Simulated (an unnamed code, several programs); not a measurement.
RbSnI₃ built on the cubic perovskite prototype, relaxed with r2SCAN in the unnamed code (plane waves, PAW): the symmetry is Pm-3m (No. 221, cubic); conventional cell a = 6.224 Å, 48.22 Å³ an atom. Rb has 12 I at 4.40 Å; Sn has 6 I at 3.11 Å; I has 2 Sn at 3.11 Å and 4 Rb at 4.40 Å. The cell was then scaled with its shape and fractional coordinates held. The structure was generated, not taken from experiment, and needn't be the ground state; spin polarisation is off.

| V (Å³/atom) | E (meV/atom) |
| --- | --- |
| 45.331 | 10.66 |
| 48.224 | 0.00 |
| 49.671 | 2.14 |
| 51.118 | 8.24 |

Q: Pass a cubic E = c₀ + c₁u + c₂u² + c₃u³, with u = V − 48.586 Å³, through these points.

A: c₀ = 0.12, c₁ = +0.735, c₂ = 1.083, c₃ = -0.0422 (meV and Å³).

Q: Where is the minimum, and what bulk modulus follows?

A: dE/du = 0 at u = -0.333, so V₀ = 48.25 Å³. B = V₀ d²E/dV² = 48.25 × (2c₂ + 6c₃u) = 48.25 × 2.250 = 109 meV/Å³, and 1 meV/Å³ is 0.16022 GPa: 17 GPa. A third-order Birch-Murnaghan fit to all five points gives 48.25 Å³ and 17 GPa.

Q: Predict the energy and the pressure at the withheld volume, 46.777 Å³.

A: With u = -1.809: E ≈ 2.58 meV and P = −dE/dV ≈ +0.58 GPa. The run gives 2.56 meV and, from its stress, +0.57 GPa.

Time and hardware: 5 of the runs behind this (r2SCAN single point; inputs of 5 atoms) needed 6.2 to 6.6 s of wall time each (median 6.4 s), on 2 threads of Arm Neoverse V2. Launch command: `dft run input.yaml --threads 2 --pin off --max-ram 3686MiB --backend cpu --events-out ev --progress --plain --runs-dir out`. The hosts were shared, so the times are rough. The unnamed code was a development build.
